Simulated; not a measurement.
Theory: DFT PBE, scalar-relativistic, plane waves, PAW. Cutoff 420 eV, Γ-centred meshes of about 0.25 Å⁻¹ or finer for metals and 0.3 Å⁻¹ for insulators (2π included), Gaussian smearing. No spin polarisation.

These are static total energies at zero pressure.

Two forms of SiTe₇ were relaxed alike.

A. Space group P-3m1 (No. 164), trigonal, a = 4.130 Å, c = 16.177 Å. Around Si lie 6 Te at 2.84 Å; Te on a site of symmetry 3m is surrounded by 3 Si at 2.84 Å and 3 Te at 3.38 Å; Te on a second site of symmetry 3m is surrounded by 3 Te at 3.13 Å and 3 Te at 3.38 Å; Te on a third site of symmetry 3m has 6 Te at 3.13–3.19 Å; Te on a site of symmetry -3m is surrounded by 6 Te at 3.19 Å.

B. Space group P4mm (No. 99), tetragonal, a = 8.040 Å, c = 4.759 Å. Around Si lie 4 Te at 2.73 Å; around Te on a site of symmetry m lie 1 Si at 2.73 Å and 3 Te at 2.99–3.13 Å; Te on a site of symmetry 4mm is surrounded by 4 Te at 3.13 Å; around Te on a site of symmetry 2mm lie 4 Te at 2.99 Å.

Problem. Which is lower in energy, and by how much?

Solution. A is lower, by 113 meV/atom. A has space group P-3m1 (No. 164), 29.9 Å³/atom and no gap on its mesh; B has space group P4mm (No. 99), 38.5 Å³/atom and no gap. Counting Te atoms around Si (those within 1.25 times the shortest such distance or 1.15 times the sum of covalent radii, 1.27 where that leaves under three), A has Si 6 and B has Si 4. B holds Te–Te nets (shortest 2.99 Å); in A the shortest Te–Te distance is 3.13 Å, near bonding range too. Even the lower one lies +0.12 eV/atom against the reference forms of the elements (uncorrected), so neither is stable at this level. Both come from trial cells of a structure search.

No dispersion correction is applied, so the spacing and binding between layers, chains or molecules are poorly described (P4mm), and this can change margins and order among such cells. Spin–orbit coupling, which can matter for Te, is left out. The zero gap of P4mm may come from the functional, which often closes small gaps, or the cell may be a true semimetal. Cells relaxed within their symmetry can be saddle points.

Timing: of two of the runs behind this (PBE cell relaxation; inputs of 8 atoms), the shorter took 3.2 min of wall time and the longer 11 min, on one thread of Intel Xeon Platinum 8259CL (Skylake/Cascade Lake). Launch command: `dft run input.yaml --threads 1 --pin off --max-ram 2560MiB --backend cpu --events-out ev --progress --plain --runs-dir out`. The hosts were shared, and the program was a development build.
